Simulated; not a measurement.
Computed with an electronic-structure code, DFT PBE, scalar-relativistic, plane waves, PAW. Settings: cutoff 420 eV, Γ-centred meshes spaced at most about 0.3 Å⁻¹, and about 0.25 Å⁻¹ or finer for metals (2π included), Gaussian smearing. No spin polarisation.

All energies are static (0 K, no zero-point motion).

Two forms of Cd3Hg2O5 were relaxed alike.

A.

```yaml
crystal:
  lattice:
    - [1.70450, 0.98409, 14.00291]
    - [-1.70450, 0.98409, 14.00291]
    - [0.00000, -1.96819, 14.00291]
  atoms:
    - { symbol: Cd, position: [0.39817, 0.39817, 0.39817] }
    - { symbol: Cd, position: [0.00000, 0.00000, 0.00000] }
    - { symbol: Cd, position: [0.60183, 0.60183, 0.60183] }
    - { symbol: Hg, position: [0.20140, 0.20140, 0.20140] }
    - { symbol: Hg, position: [0.79860, 0.79860, 0.79860] }
    - { symbol: O, position: [0.69902, 0.69902, 0.69902] }
    - { symbol: O, position: [0.30098, 0.30098, 0.30098] }
    - { symbol: O, position: [0.90361, 0.90361, 0.90361] }
    - { symbol: O, position: [0.50000, 0.50000, 0.50000] }
    - { symbol: O, position: [0.09639, 0.09639, 0.09639] }
```

B.

```yaml
crystal:
  lattice:
    - [3.04346, -1.75781, 0.00000]
    - [3.04346, 1.75781, 0.00000]
    - [-0.08243, 0.00000, 15.24613]
  atoms:
    - { symbol: Cd, position: [0.83442, 0.83442, 0.58707] }
    - { symbol: Cd, position: [0.16558, 0.16558, 0.41293] }
    - { symbol: Cd, position: [0.50000, 0.50000, 0.00000] }
    - { symbol: Hg, position: [0.83278, 0.83278, 0.20672] }
    - { symbol: Hg, position: [0.16722, 0.16722, 0.79328] }
    - { symbol: O, position: [0.50000, 0.50000, 0.50000] }
    - { symbol: O, position: [0.83121, 0.83121, 0.33755] }
    - { symbol: O, position: [0.83427, 0.83427, 0.07601] }
    - { symbol: O, position: [0.16573, 0.16573, 0.92399] }
    - { symbol: O, position: [0.16879, 0.16879, 0.66245] }
```

Task: Which form is favoured at zero pressure, and by what margin per atom?

Result: B is lower, by 109 meV/atom. A has Cd and Hg ordered on rock salt sites, space group R-3m (No. 166), 14.1 Å³/atom and no gap on its mesh; B has space group C2/m (No. 12), 16.3 Å³/atom and no gap. Counting O atoms around Cd and Hg (those within 1.25 times the shortest such distance or 1.15 times the sum of covalent radii, 1.27 where that leaves under three; the shortest distance is added where it exceeds 1.18 times the sum of covalent radii), A has Cd 6, Hg 6 from 2.5 Å and B has Cd 6, Hg 2. The lower one is the more open, so pressure narrows the difference. In A, Cd on a site of symmetry 3m is surrounded by 6 O at 2.37–2.40 Å; around Hg lie 6 O at 2.45–2.47 Å; O on a site of symmetry 3m has 6 Cd at 2.39–2.40 Å; 3 more sites not described. In B, around Cd on a site of symmetry m lie 6 O at 2.33–2.43 Å; Hg is surrounded by 2 O at 1.99 Å; O on a site of symmetry 2/m is surrounded by 6 Cd at 2.42–2.43 Å; 3 more sites not described. Both come from invented guesses. Shaken at random and relaxed again, B came back.

These runs have no spin–orbit coupling, which can matter for Hg. Cells without such a test can be saddle points.
